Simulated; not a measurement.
## Structure relaxation of BPt

Computed with an electronic-structure code, DFT PBE, scalar-relativistic, plane waves, PAW. Cutoff 420 eV, Γ-centred k mesh, Gaussian smearing, no spin polarisation in the final step.

BPt was placed on the MnP structure type (Pnma, No. 62), with B in place of Mn, Pt in place of P, at a guessed volume.

```xyz
8
Lattice="4.8085 0.0000 0.0000 0.0000 2.9006 0.0000 0.0000 0.0000 5.4082" Properties=species:S:1:pos:R:3 pbc="T T T"
B     4.7844    2.1755    1.0816
B     0.0240    0.7252    4.3265
B     2.4283    0.7252    3.7857
B     2.3802    2.1755    1.6224
Pt    3.8949    2.1755    3.0826
Pt    0.9136    0.7252    2.3255
Pt    3.3178    0.7252    0.3786
Pt    1.4906    2.1755    5.0296
```

Cell and atoms relax at zero pressure; the relaxation can't lower the symmetry of the start. After a coarse first stage the cell is made exact in the group found at 0.06 Å.

Formation energies are uncorrected and refer to the elements' standard structures at the same level.

Which crystal results?

It keeps Pnma (No. 62), but not the shape of the type it started on. Conventional cell: a = 5.952 Å, b = 3.069 Å, c = 5.146 Å. Around B lie 2 B at 1.91 Å and 4 Pt at 2.14–2.19 Å; around Pt lie 4 B at 2.14–2.19 Å.

Space group Pnma (No. 62). a = 5.952 Å, b = 3.069 Å, c = 5.146 Å, α = 90.00°, β = 90.00°, γ = 90.00°
| atom | site | symmetry | x | y | z |
| --- | --- | --- | --- | --- | --- |
| B | 4c | .m. | 0.9381 | 0.7500 | 0.0846 |
| Pt | 4c | .m. | 0.8028 | 0.7500 | 0.4706 |

What are its volume, energy, density and gap?

The volume per atom is 11.75 Å³. The density is 14.55 g/cm³ and the energy over the elements is -0.04 eV/atom. The gap on the 6×12×8 mesh is 0 eV (a metal).

The final run used a 6×12×8 mesh on its 8-atom cell and 0.10 eV smearing. The k mesh leaves about 4 meV/atom of noise in metals. Spin–orbit coupling is left out. A structure relaxed within its symmetry needn't be a true minimum. The steps took about 5 core-minutes in all.